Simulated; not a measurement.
# CoCl2 (R-3m): energies of magnetic orders

Which of a few magnetic orders of CoCl2 (R-3m) is lowest at one geometry?

Computed with an electronic-structure code (DFT PBE, scalar-relativistic, plane waves, PAW, unless a step's input says otherwise).

The runs add the D3(BJ) dispersion term to the functional named.

### Step 1. The system as given

The structure is trigonal, space group R-3m (No. 166). Conventional cell: a = 3.499 Å, b = 3.499 Å, c = 17.295 Å, α = 90.00°, β = 90.00°, γ = 120.00°. Around Co (site symmetry -3m) lie 6 Cl at 2.42 Å. Around Cl (site symmetry 3m) lie 3 Co at 2.42 Å.

As a file:

```cif
data_structure
_symmetry_space_group_name_H-M 'R-3m:H'
_symmetry_Int_Tables_number 166
_cell_length_a 3.4993
_cell_length_b 3.4993
_cell_length_c 17.2945
_cell_angle_alpha 90.000
_cell_angle_beta 90.000
_cell_angle_gamma 120.000
_cell_volume 183.40
loop_
_atom_site_label
_atom_site_type_symbol
_atom_site_symmetry_multiplicity
_atom_site_Wyckoff_symbol
_atom_site_fract_x
_atom_site_fract_y
_atom_site_fract_z
_atom_site_occupancy
Co1 Co 3 a 0.00000 0.00000 0.00000 1
Cl1 Cl 6 c 0.00000 0.00000 0.74374 1
```

An earlier run at PBE left this cell at 20.378 Å³/atom and 0.01 GPa (12×12×12 mesh).

### Step 2. Ferromagnetic, larger cell

Input file input.yaml:

```yaml
crystal:
  lattice:
    - [1.7496336109, -1.0101514328, 11.5296946486]
    - [0.0, 2.0203028758, 11.5296946477]
    - [-1.7496336109, -1.0101514328, 11.5296946486]
  atoms:
    - { symbol: Co, position: [0.5, 0.5, -0.5], spin: 3.0 }
    - { symbol: Cl, position: [0.3718705744, 0.3718705744, 0.3718705744] }
    - { symbol: Cl, position: [0.1281294256, 0.1281294256, 0.1281294256] }
    - { symbol: Co, position: [1.0, 1.0, 0.0], spin: 3.0 }
    - { symbol: Cl, position: [0.8718705744, 0.8718705744, 0.8718705744] }
    - { symbol: Cl, position: [0.6281294256, 0.6281294256, 0.6281294256] }
basis:
  ecutwfc: 420
  ecutrho_ratio: 4
kpoints:
  mp_grid: { grid: [10, 10, 10] }
hamiltonian:
  xc: pbe
  dispersion: d3bj
scf:
  occupations: { method: gaussian, width: 0.05 }
  lower_state_search: "off"
output:
  forces: true
  stress: true
  eigenvalues: true
  populations: true
magnetization:
  spin_polarized: true
```

On the command line:

```
dft run input.yaml --threads 2 --pin off --max-ram 5120MiB --backend cpu --events-out ev --progress --plain --runs-dir out
```

Output, shortened:

```text
Warning: RAYON_NUM_THREADS=2 ignored (pool sized by the plan → 2); use --threads N
[...]
Pseudopotentials: kind: paw
Pseudopotential: Co, paw, valence charge 17, recommended cutoff 420 eV (normal), Co.paw
Pseudopotential: Cl, paw, valence charge 7, recommended cutoff 420 eV (normal), Cl.paw
Functional definition: PBE
[...]
Crystal: 6 atoms, lattice volume = 122.265 Å³
Basis set: ecut = 420 eV, 2409 PW (Γ), FFT grids on a1−a3, a2−a3, a3, exchange–correlation on 48×48×160 points (8 copies of the dense FFT grid, shifted against one another)
Bands: 41, of which v1, the nominal top of the filled ones, is band 31 counted from 1 (30 counted from 0)
Symmetry: 24 space group operations
Space group: R-3m (ITA 166), of the structure as read, at distance tolerance 5.0e-5 Å
Magnetic group: BNS 166.97 (UNI 1327), of the structure as read, at distance tolerance 5.0e-5 Å
[...]
WARN: dispersion: an atom stands within reach of a switch of its C6 between two reference coordination numbers of its element: through that C6 alone, e_disp changes by 0.025 eV or more while the distances to its neighbours run over a stretch of 0.05 Å that contains this geometry (sites [...]
--- Forces (eV/Å), atoms counted from 1 ---
  atom   1  Co     0.00000000     0.00000000     0.00000000
  atom   2  Cl     0.00000000    -0.00000000    -0.00051553
  atom   3  Cl    -0.00000000     0.00000000     0.00051553
  atom   4  Co     0.00000000     0.00000000     0.00000000
  atom   5  Cl     0.00000000    -0.00000000    -0.00051553
  atom   6  Cl    -0.00000000     0.00000000     0.00051553
[...]
--- Stress (GPa, compression-positive) ---
        0.009698       0.000000      -0.000000
        0.000000       0.009698      -0.000000
       -0.000000      -0.000000       0.004181
  P = ⅓ Tr σ = 0.0079 GPa (0.079 kbar)
--- Band table (eV; the first three rows and the last of 232) ---
[...]
--- Löwdin populations: 6 sites ---
  site symbol       q [e]    m [muB]
     0     Co     16.0082     2.4975
     1     Cl      7.4082     0.2534
     2     Cl      7.4082     0.2534
     3     Co     16.0082     2.4975
     4     Cl      7.4082     0.2534
     5     Cl      7.4082     0.2534
  spilling = 0.005655 (of n_electrons = 62.000000)
```

Wall time 15 s (2 threads of AMD EPYC 9R45 (Zen 5), shared host); peak memory 0.98 GiB.

This gives: volume 20.378 Å³/atom, pressure 0.01 GPa, gap on the mesh 0.34 eV, moments in the atoms' spheres Co 2.50; Cl 0.18 μB.

### Step 3. Antiferromagnetic, propagation vector (0, 0, 3/2)

Changes to input.yaml since step 2:

```diff
@@ -9,3 +9,3 @@
     - { symbol: Cl, position: [0.1281294256, 0.1281294256, 0.1281294256] }
-    - { symbol: Co, position: [1.0, 1.0, 0.0], spin: 3.0 }
+    - { symbol: Co, position: [1.0, 1.0, 0.0], spin: -3.0 }
     - { symbol: Cl, position: [0.8718705744, 0.8718705744, 0.8718705744] }
```

On the command line:

```
dft run input.yaml --threads 2 --pin off --max-ram 5120MiB --backend cpu --events-out ev --progress --plain --runs-dir out
```

Output, shortened:

```text
Warning: RAYON_NUM_THREADS=2 ignored (pool sized by the plan → 2); use --threads N
[...]
[... 4 set-up lines as earlier in the session ...]
[...]
Crystal: 6 atoms, lattice volume = 122.265 Å³
Basis set: ecut = 420 eV, 2409 PW (Γ), FFT grids on a1−a3, a2−a3, a3, exchange–correlation on 48×48×160 points (8 copies of the dense FFT grid, shifted against one another)
[...]
WARN: dispersion: an atom stands within reach of a switch of its C6 between two reference coordination numbers of its element: through that C6 alone, e_disp changes by 0.025 eV or more while the distances to its neighbours run over a stretch of 0.05 Å that contains this geometry (sites [...]
  atom   6  Cl    -0.00000000    -0.00000000    -0.00760847
[...]
--- Stress (GPa, compression-positive) ---
       -0.053425       0.000000      -0.000000
        0.000000      -0.053425      -0.000000
       -0.000000      -0.000000      -0.074358
  P = ⅓ Tr σ = -0.0604 GPa (-0.604 kbar)
--- Band table (eV; the first three rows and the last of 232) ---
[...]
--- Löwdin populations: 6 sites ---
  site symbol       q [e]    m [muB]
     0     Co     16.0099     2.4933
     1     Cl      7.4073    -0.2503
     2     Cl      7.4073     0.2503
     3     Co     16.0099    -2.4933
     4     Cl      7.4073     0.2503
     5     Cl      7.4073    -0.2503
  spilling = 0.005658 (of n_electrons = 62.000000)
```

Wall time 11 s (2 threads of AMD EPYC 9R45 (Zen 5), shared host); peak memory 0.93 GiB.

In short: volume 20.378 Å³/atom, pressure -0.06 GPa, mesh gap 0.35 eV, moments in the atoms' spheres Co 2.49, -2.49; Cl -0.18, 0.18 μB.

In this order, neighbours among magnetic atoms: 6 of 6 parallel, 6 of 12 parallel (shell by shell, nearest first).

### Step 4. Ferromagnetic, larger cell

Input file input.yaml:

```yaml
crystal:
  lattice:
    - [1.7496336109, 1.0101514379, 5.7648473238]
    - [-1.7496336109, 1.0101514379, 5.7648473238]
    - [0.0, -6.0609086173, 1.8e-09]
  atoms:
    - { symbol: Co, position: [1.0, 0.0, 0.0], spin: 3.0 }
    - { symbol: Cl, position: [1.1156117232, 1.1156117232, 0.3718705744] }
    - { symbol: Cl, position: [0.3843882768, 0.3843882768, 0.1281294256] }
    - { symbol: Co, position: [1.5, 0.5, 0.5], spin: 3.0 }
    - { symbol: Cl, position: [1.6156117232, 1.6156117232, 0.8718705744] }
    - { symbol: Cl, position: [0.8843882768, 0.8843882768, 0.6281294256] }
basis:
  ecutwfc: 420
  ecutrho_ratio: 4
kpoints:
  mp_grid: { grid: [8, 8, 6] }
hamiltonian:
  xc: pbe
  dispersion: d3bj
scf:
  occupations: { method: gaussian, width: 0.05 }
  lower_state_search: "off"
output:
  forces: true
  stress: true
  eigenvalues: true
  populations: true
magnetization:
  spin_polarized: true
```

On the command line:

```
dft run input.yaml --threads 2 --pin off --max-ram 5120MiB --backend cpu --events-out ev --progress --plain --runs-dir out
```

Output, shortened:

```text
Warning: RAYON_NUM_THREADS=2 ignored (pool sized by the plan → 2); use --threads N
[...]
[... 4 set-up lines as earlier in the session ...]
[...]
Crystal: 6 atoms, lattice volume = 122.265 Å³
Basis set: ecut = 420 eV, 2413 PW (Γ), exchange–correlation on 90×90×90 points (8 copies of the dense FFT grid, shifted against one another)
[...]
WARN: dispersion: an atom stands within reach of a switch of its C6 between two reference coordination numbers of its element: through that C6 alone, e_disp changes by 0.025 eV or more while the distances to its neighbours run over a stretch of 0.05 Å that contains this geometry (sites [...]
  atom   6  Cl    -0.00000000    -0.00000788     0.00052614
[...]
--- Stress (GPa, compression-positive) ---
        0.009280       0.000000      -0.000000
        0.000000       0.009997       0.000062
       -0.000000       0.000051       0.004029
  P = ⅓ Tr σ = 0.0078 GPa (0.078 kbar)
--- Band table (eV; the first three rows and the last of 228) ---
[...]
--- Löwdin populations: 6 sites ---
  site symbol       q [e]    m [muB]
     0     Co     16.0082     2.4975
     1     Cl      7.4082     0.2534
     2     Cl      7.4082     0.2534
     3     Co     16.0082     2.4975
     4     Cl      7.4082     0.2534
     5     Cl      7.4082     0.2534
  spilling = 0.005655 (of n_electrons = 62.000000)
```

Run time: 14 s. Hardware: 2 threads of AMD EPYC 9R45 (Zen 5), shared host; peak memory 1 GiB.

In short: volume 20.378 Å³/atom, pressure 0.01 GPa, gap on the mesh 0.33 eV, moments in the atoms' spheres Co 2.50; Cl 0.18 μB.

### Step 5. Antiferromagnetic, propagation vector (0, -1/2, 1/2)

Changes to input.yaml since step 4:

```diff
@@ -9,3 +9,3 @@
     - { symbol: Cl, position: [0.3843882768, 0.3843882768, 0.1281294256] }
-    - { symbol: Co, position: [1.5, 0.5, 0.5], spin: 3.0 }
+    - { symbol: Co, position: [1.5, 0.5, 0.5], spin: -3.0 }
     - { symbol: Cl, position: [1.6156117232, 1.6156117232, 0.8718705744] }
```

On the command line:

```
dft run input.yaml --threads 2 --pin off --max-ram 5120MiB --backend cpu --events-out ev --progress --plain --runs-dir out
```

Output:

```text
Warning: RAYON_NUM_THREADS=2 ignored (pool sized by the plan → 2); use --threads N
Engine: dft, x86_64-unknown-linux-gnu
[... 4 set-up lines as earlier in the session ...]
  parameter kappa = 0.804
  parameter beta = 0.06672455060314922
  exchange = pbe_x(kappa = kappa, mu = beta*pi^2/3)
  correlation = pbe_c(beta = beta)
Crystal: 6 atoms, lattice volume = 122.265 Å³
Basis set: ecut = 420 eV, 2413 PW (Γ), exchange–correlation on 90×90×90 points (8 copies of the dense FFT grid, shifted against one another)
Bands: 41, of which v1, the nominal top of the filled ones, is band 31 counted from 1 (30 counted from 0)
Symmetry: 4 space group operations
Space group: C2/m (ITA 12), of the structure as read, at distance tolerance 5.0e-5 Å
Magnetic group: BNS 12.63 (UNI 70), of the structure as read, at distance tolerance 5.0e-5 Å
k-points: 114 of 384
Non-local potential: Co, projectors of the file, l = 0: 3, l = 1: 2, l = 2: 3, l = 3: 1
Non-local potential: Cl, projectors of the file, l = 0: 2, l = 1: 2, l = 2: 2
PAW form: soft (Blöchl's): semilocal exchange-correlation on the pseudo side does not see the compensation charge
PAW one-centre angular grid: Co, 590 points (default); XC on 64 Gauss nodes
PAW one-centre angular grid: Cl, 110 points (default); XC on 64 Gauss nodes
Initial density: superposition of atomic densities (chi_scale 0.1, normalization cell, long waves kept (reshape's long-wave potential 0.23 eV rms))
Starting moments: Σ|m| = 6 μB on 2 of 6 sites
Starting magnetic order: antiferromagnet; a translation exchanges its spin sublattices: spin-degenerate at every k-point
Initial wavefunctions: pseudopotential atomic-orbital guess
Functional: x = pbe(κ = 0.804, μ = 0.2195149727645171), c = pbe(β = 0.06672455060314922)
the translation (0.5, 0.5, 0.5) carries every atom to within crystal.symmetry.tolerance of an atom of its element with the starting moment reversed, but both spin channels are solved: the dense FFT box has an odd point count along it
SCF iter   1: F=—  HF=-14600.179076 eV  |F-HF|=—  |Δ(HF+E_count)|=         —  Δρ=2.65e-1 (↑2.65e-1 ↓2.65e-1)  dr2=2.24e2  dr2_m=2.79e1  M=0.000 μB ∫|m|=0.890 μB  β_m=0.30  ethr=3.10e-3  ⟨swp⟩=7.0  Hψ=37890  notcnv=0  defer=77
preconditioner: auto → Kerker (q_TF=auto, 2.436 Å⁻¹)  [metal: Δε(μ)=0.006 eV  Ē_g=11.600 eV  σ=0.050 eV  W_gap=0.06  n_scr=32 (ndim 8)  ℏωp=22.8 eV  f_vac=0.071  D(μ)=10.89/eV (n_scr^D=126)]
spin=Collinear: Kerker preconditioning applied to the charge; magnetization (m = ρ↑ − ρ↓) channel mixes plain (no charge-response kernel on spin).
SCF iter   2: F=—  HF=-14578.167932 eV  |F-HF|=—  |Δ(HF+E_count)|=    2.20e1  Δρ=8.18e-2 (↑8.18e-2 ↓8.18e-2)  dr2=1.24e1  dr2_m=4.43e-1  M=-0.001 μB ∫|m|=5.636 μB  β_m=0.30  ethr=3.10e-3  ⟨swp⟩=4.0  Hψ=25888  notcnv=0  defer=640
SCF iter   3: F=—  HF=-14575.235103 eV  |F-HF|=—  |Δ(HF+E_count)|=    2.93e0  Δρ=3.75e-2 (↑3.75e-2 ↓3.74e-2)  dr2=3.04e0  dr2_m=6.63e-1  M=0.007 μB ∫|m|=5.155 μB  β_m=0.30  ethr=3.10e-3  ⟨swp⟩=3.1  Hψ=20583  notcnv=0  defer=840
Mixer restart at iter 3: flushing history
spin-set hold released at iteration 3 (the charge has settled, or the pull on large starting moments outlasts its swing): the magnetisation degrees of freedom join the quasi-Newton model from the next iteration; the mixer history was flushed
SCF iter   4: F=—  HF=-14575.012429 eV  |F-HF|=—  |Δ(HF+E_count)|=   2.23e-1  Δρ=2.78e-2 (↑2.58e-2 ↓2.78e-2)  dr2=2.28e0  dr2_m=4.71e-1  M=-0.059 μB ∫|m|=5.018 μB  β_m=0.59  ethr=3.10e-3  ⟨swp⟩=2.1  Hψ=14929  notcnv=0  defer=832
SCF iter   5: F=—  HF=-14575.446729 eV  |F-HF|=—  |Δ(HF+E_count)|=   4.34e-1  Δρ=1.06e-1 (↑6.00e-2 ↓1.06e-1)  dr2=1.89e1  dr2_m=3.72e0  M=1.952 μB ∫|m|=5.604 μB  β_m=0.42  ethr=3.10e-3  ⟨swp⟩=3.3  Hψ=15002  notcnv=0  defer=832  recentre
SCF iter   6: F=—  HF=-14575.651302 eV  |F-HF|=—  |Δ(HF+E_count)|=   2.05e-1  Δρ=1.05e-1 (↑1.05e-1 ↓7.55e-2)  dr2=2.18e1  dr2_m=4.24e0  M=-2.000 μB ∫|m|=5.577 μB  β_m=0.27  ethr=3.10e-3  ⟨swp⟩=2.2  Hψ=14851  notcnv=0  defer=813
SCF iter   7: F=—  HF=-14574.979988 eV  |F-HF|=—  |Δ(HF+E_count)|=   6.71e-1  Δρ=1.60e-2 (↑1.60e-2 ↓1.16e-2)  dr2=4.78e-1  dr2_m=9.92e-2  M=-0.057 μB ∫|m|=5.361 μB  β_m=0.36  ethr=3.10e-3  ⟨swp⟩=2.0  Hψ=12972  notcnv=0  defer=812
SCF iter   8: F=—  HF=-14575.015025 eV  |F-HF|=—  |Δ(HF+E_count)|=   3.50e-2  Δρ=1.17e-2 (↑1.09e-2 ↓1.17e-2)  dr2=2.34e-1  dr2_m=9.06e-2  M=0.008 μB ∫|m|=5.442 μB  β_m=0.68  ethr=7.72e-4  ⟨swp⟩=2.0  Hψ=11749  notcnv=0  defer=812
SCF iter   9: F=—  HF=-14575.063608 eV  |F-HF|=—  |Δ(HF+E_count)|=   4.86e-2  Δρ=4.64e-3 (↑4.64e-3 ↓4.52e-3)  dr2=6.49e-2  dr2_m=8.09e-3  M=-0.000 μB ∫|m|=5.513 μB  β_m=0.77  ethr=3.77e-4  ⟨swp⟩=3.0  Hψ=15002  notcnv=0  defer=814
[... 2 lines left out ...]
SCF iter  12: F=—  HF=-14575.066691 eV  |F-HF|=—  |Δ(HF+E_count)|=   3.59e-3  Δρ=1.86e-3 (↑1.57e-3 ↓1.86e-3)  dr2=7.52e-3  dr2_m=6.72e-4  M=0.000 μB ∫|m|=5.561 μB  β_m=0.81  ethr=1.11e-5  ⟨swp⟩=2.1  Hψ=15951  notcnv=0  defer=812
SCF iter  13: F=—  HF=-14575.067652 eV  |F-HF|=—  |Δ(HF+E_count)|=   9.61e-4  Δρ=1.61e-3 (↑1.61e-3 ↓1.18e-3)  dr2=5.13e-3  dr2_m=3.41e-4  M=-0.000 μB ∫|m|=5.549 μB  β_m=0.63  ethr=1.11e-5  ⟨swp⟩=2.0  Hψ=15966  notcnv=0  defer=812
SCF iter  14: F=—  HF=-14575.066752 eV  |F-HF|=—  |Δ(HF+E_count)|=   9.00e-4  Δρ=7.09e-4 (↑4.13e-4 ↓7.09e-4)  dr2=6.54e-4  dr2_m=1.73e-4  M=0.000 μB ∫|m|=5.561 μB  β_m=0.77  ethr=8.28e-6  ⟨swp⟩=2.2  Hψ=15830  notcnv=0  defer=808
SCF iter  15: F=—  HF=-14575.066789 eV  |F-HF|=—  |Δ(HF+E_count)|=   3.74e-5  Δρ=2.11e-4 (↑2.11e-4 ↓1.63e-4)  dr2=6.04e-5  dr2_m=1.26e-5  M=-0.000 μB ∫|m|=5.559 μB  β_m=0.83  ethr=1.06e-6  ⟨swp⟩=2.3  Hψ=12951  notcnv=0  defer=808
SCF iter  16: F=—  HF=-14575.066778 eV  |F-HF|=—  |Δ(HF+E_count)|=   1.13e-5  Δρ=1.33e-4 (↑1.33e-4 ↓7.57e-5)  dr2=2.03e-5  dr2_m=5.62e-6  M=-0.000 μB ∫|m|=5.561 μB  β_m=0.92  ethr=9.74e-8  ⟨swp⟩=2.0  Hψ=15384  notcnv=0  defer=808
SCF iter  17: F=—  HF=-14575.066797 eV  |F-HF|=—  |Δ(HF+E_count)|=   1.90e-5  Δρ=6.02e-5 (↑6.02e-5 ↓4.80e-5)  dr2=3.21e-6  dr2_m=1.56e-6  M=0.000 μB ∫|m|=5.562 μB  β_m=0.93  ethr=3.27e-8  ⟨swp⟩=2.1  Hψ=15526  notcnv=0  defer=808
SCF iter  18: F=—  HF=-14575.066803 eV  |F-HF|=—  |Δ(HF+E_count)|=   5.84e-6  Δρ=4.91e-5 (↑4.91e-5 ↓3.57e-5)  dr2=4.86e-6  dr2_m=3.30e-7  M=0.000 μB ∫|m|=5.563 μB  β_m=0.96  ethr=5.18e-9  ⟨swp⟩=2.0  Hψ=15608  notcnv=0  defer=808
SCF iter  19: F=—  HF=-14575.066803 eV  |F-HF|=—  |Δ(HF+E_count)|=   4.23e-8  Δρ=1.87e-5 (↑1.87e-5 ↓1.28e-5)  dr2=8.81e-7  dr2_m=5.05e-8  M=-0.000 μB ∫|m|=5.563 μB  β_m=0.94  ethr=5.18e-9  ⟨swp⟩=2.0  Hψ=15494  notcnv=0  defer=808
SCF iter  20: F=—  HF=-14575.066803 eV  |F-HF|=—  |Δ(HF+E_count)|=   1.76e-7  Δρ=1.10e-5 (↑1.10e-5 ↓7.81e-6)  dr2=3.58e-7  dr2_m=1.75e-8  M=-0.000 μB ∫|m|=5.563 μB  β_m=0.97  ethr=1.42e-9  ⟨swp⟩=2.8  Hψ=14891  notcnv=0  defer=808
SCF iter  21: F=-14575.066803 eV  HF=-14575.066803 eV  |F-HF|=3.83e-8  |Δ(HF+E_count)|=   1.21e-8  Δρ=3.36e-6 (↑3.36e-6 ↓3.33e-6)  dr2=4.19e-8  dr2_m=1.87e-9  M=-0.000 μB ∫|m|=5.563 μB  ethr=1.61e-10  ⟨swp⟩=10.5  Hψ=45607  notcnv=0
WARN: dispersion: an atom stands within reach of a switch of its C6 between two reference coordination numbers of its element: through that C6 alone, e_disp changes by 0.025 eV or more while the distances to its neighbours run over a stretch of 0.05 Å that contains this geometry (sites counted from 0 in the run's list of atoms or, in a supercell that it derives, in that cell's: here a list of 6) — site 0 (Co): coordination number 5.102 (about 4.76 to 5.44 with every neighbour 0.05 Å farther or nearer), switch near 5.352 between the references 2.926 (weight 1.00) and 7.779 (weight 0.00), e_disp changing by some 0.05 eV; site 3 (Co): coordination number 5.102 (about 4.76 to 5.44 with every neighbour 0.05 Å farther or nearer), switch near 5.352 between the references 2.926 (weight 1.00) and 7.779 (weight 0.00), e_disp changing by some 0.05 eV; some 0.09 eV in sum. This is how the published method behaves, and the energy and the forces stay consistent. Where you compare this geometry's total energy with another's, compare their components.e_disp too, and, where the geometries are yours to choose, keep both on one side of the switch, which a site's coordination number tells: a relaxation that ends in reach of it can search the other side under relax.adjacent_minimum: search, except where no move that the cell, the constraints and the symmetry allow carries the atom there
SCF 1 converged in 21 iterations: F = -14575.066803 eV  dr2 = 4.19e-8
SCF converged after 21 iterations
Magnetization: -0.0000 μB (31.0000 up, 31.0000 down)
Absolute magnetization: 5.5587 μB (∫|ρ↑−ρ↓|, with the PAW one-centre terms)
Spin contamination: 2.9545 ħ² per cell (⟨S²⟩ above its minimum at these occupations)
Per-site moments (μB) at R_I (Å): [(2.4624527661620443, 0.9984227431934741), (-0.05534425730421181, 0.9984227431934741), (0.05535177828889549, 0.9984227431934741), (-2.4624684790978146, 0.9984227431934741), (0.055351778288895974, 0.9984227431934741), (-0.05534425730421176, 0.9984227431934743)]
Free energy (F): -14575.066803 eV
Harris-Foulkes:  -14575.066803 eV  (|F-HF|=3.83e-8)
Internal energy: -14575.066803 eV  (E = F + TS)
E sigma→0 (E₀):  -14575.066803 eV
Entropy (-TS):   -0.000000 eV (-0.000 meV/atom)
Fermi energy:    5.976773 eV
--- Per-component energies (eV) ---
  E_band       = -953.370596
  E_kinetic    = 1531.608055
  E_local      = -10754.245581  (includes V_loc(G=0)·N_el)
  E_nonlocal   = 1044.524346
  E_hartree    = 4543.351676
  E_xc         = -738.346619
  E_vxc        = -887.534156  (∫ρ·V_xc dr)
  E_paw        = -5675.321062  (= ΣΔE_a)
  E_vpaw       = -974.407803  (= ΣTr[D̂ρ^β])
  E_aug_tail   = 0.000542  (compensation charges beyond the density's cutoff)
  E_ewald      = -4525.205194
  E_disp       = -1.432965  (pairwise vdW)
  E_smearing   = -0.000000  (= −TS)
  E_closure    = -0.000000  (closes the sum)
  Σ components = -14575.066803   (vs F -14575.066803, Δ=0.00e0)
--- Forces (eV/Å), atoms counted from 1 ---
  atom   1  Co     0.00000000    -0.00000000     0.00000000
  atom   2  Cl     0.00000000    -0.01477345    -0.05709067
  atom   3  Cl    -0.00000000     0.01475079     0.05707397
  atom   4  Co    -0.00000000    -0.00000000     0.00000000
  atom   5  Cl     0.00000000    -0.01475079    -0.05707397
  atom   6  Cl    -0.00000000     0.01477345     0.05709067
  max |Σ_I F_I| component: 0.00e0 eV/Å
--- Stress (GPa, compression-positive) ---
       -0.039055       0.000000      -0.000000
        0.000000       0.684376      -0.102263
       -0.000000      -0.102185      -0.501782
  P = ⅓ Tr σ = 0.0478 GPa (0.478 kbar)
--- Band table (eV; the first three rows and the last of 228) ---
[... 4 lines left out ...]
--- Löwdin populations: 6 sites ---
  site symbol       q [e]    m [muB]
     0     Co     16.0102     2.4728
     1     Cl      7.4078    -0.0791
     2     Cl      7.4078     0.0791
     3     Co     16.0102    -2.4729
     4     Cl      7.4078     0.0791
     5     Cl      7.4078    -0.0791
  spilling = 0.005619 (of n_electrons = 62.000000)
```

It took 19 s on 2 threads of AMD EPYC 9R45 (Zen 5), shared host; peak memory 1 GiB.

In short: volume 20.378 Å³/atom, pressure 0.05 GPa, gap on the mesh 0.32 eV, moments in the atoms' spheres Co 2.46, -2.46; Cl -0.06, 0.06 μB.

In this order, neighbours among magnetic atoms: 2 of 6 parallel, 6 of 12 parallel (shell by shell, nearest first).

(Part 1 of 2 ends here.)
